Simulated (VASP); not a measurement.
Set up this calculation in VASP 6.6.1, as the native input.

```yaml
Task: single point
Functional: TB-mBJ
Potentials_or_basis: VASP PAW PBE potentials, release 64 (In_d, Ga_d, As)
Cutoff: 520 eV
k_mesh: 4 × 4 × 4
Occupations: gaussian, width 0.02 eV
Spin: no spin polarisation
Further_INCAR_settings: ALGO = Normal; EDIFF = 1e-06
```

Crystal: InGaAs2.

```xyz
16
Lattice="0.0000 5.8836 5.8836 5.8727 -0.0022 5.8858 5.8727 5.8858 -0.0022" Properties=species:S:1:pos:R:3 pbc="T T T"
In    5.8732   11.7631    5.8876
In    8.8002    5.8847    2.9407
In    8.8002    8.8264    5.8825
In    5.8732    5.8898    5.8773
Ga    8.8079    2.9407    5.8847
Ga    5.8745    8.8267    8.8239
Ga    5.8745    8.8262    2.9410
Ga    8.8079    5.8825    8.8264
As    1.4675    1.5874    1.4711
As    4.3509    4.3590    1.5246
As    4.4673    1.5316    4.3520
As    7.3402    4.2961    4.4124
As    1.4675    4.4124    4.2961
As    4.3509    7.4103    4.3568
As    4.4673    4.3497    7.4174
As    7.3402    7.3547    7.4710
```

The cell comes from a database or a generator and needn't be the stable form of this composition.

These files were run (other wordings do the same):

POSCAR

```
InGaAs2                                 
1.0
   -0.0000000000      5.8835581457      5.8835581457
    5.8727179110     -0.0022135118      5.8857716575
    5.8727179110      5.8857716575     -0.0022135118
  In              Ga              As            
     4     4     8
Direct
     0.9999578256993930    0.0011040927855000    0.9989802558157144
     0.0007519526371641    0.4992480473628360    0.9992480473628359
     0.5007519526371641    0.4992480473628360    0.9992480473628359
     0.4999578256993929    0.4989802558157144    0.5011040927855001
     0.0001036251843176    0.9998963748156825    0.4998963748156823
     0.9998484239669769    0.4999146937970042    0.5003884582690422
     0.4998484239669768    0.0003884582690421    0.9999146937970042
     0.5001036251843175    0.9998963748156825    0.4998963748156823
     0.1349802512232322    0.1150666878522183    0.1348185590164116
     0.1295693099183652    0.1297337572697103    0.6111276228935594
     0.1196541094624133    0.6198466748643232    0.1408451062108501
     0.1151345019081380    0.6348185590164116    0.6150666878522183
     0.6151345019081379    0.1150666878522183    0.1348185590164116
     0.6295693099183652    0.1111276228935594    0.6297337572697104
     0.6196541094624134    0.6408451062108503    0.1198466748643232
     0.6349802512232322    0.6348185590164116    0.6150666878522183
```

INCAR.step1

```
SYSTEM = InGaAs2
  PREC = Accurate
  ENCUT = 520
  EDIFF = 1E-5
  ISMEAR = 0
  SIGMA = 0.02
  LREAL = .False.
  LASPH = .True.
  NELM = 100
  ALGO = Normal
  ISIF = 2
  LWAVE = .True.
  GGA = PE
```

INCAR.step2

```
SYSTEM = InGaAs2
  PREC = Accurate
  ENCUT = 520
  EDIFF = 1E-6
  ISMEAR = 0
  SIGMA = 0.02
  LREAL = .False.
  LASPH = .True.
  NELM = 100
  ALGO = Normal
  ISIF = 2
  LWAVE = .False.
  LCHARG = .True.
  METAGGA = MBJ
  LELF = .True.
  LVHAR = .True.
  ISTART = 1
```

KPOINTS

```
Automatic mesh
0
Gamma
  4 4 4
  0 0 0
```

Potentials or basis: VASP PAW PBE potentials, release 64 (In_d, Ga_d, As).

Command:

```bash
$ cat potpaw_PBE.64/In_d/POTCAR potpaw_PBE.64/Ga_d/POTCAR potpaw_PBE.64/As/POTCAR > POTCAR
$ cp INCAR.step1 INCAR
$ mpirun -np 1 vasp_std > vasp.out
$ cp INCAR.step2 INCAR
$ mpirun -np 1 vasp_std > vasp.out
```

It gave:

The band gap on the k mesh is 0.74 eV, direct.

Caveat: spin-orbit coupling is left out, which moves the levels of the heavy elements.

Run time: 50 min on 1 thread of Intel(R) Xeon(R) Platinum 8559C (Emerald Rapids), with other jobs on the host, peak memory 0.94 GiB.
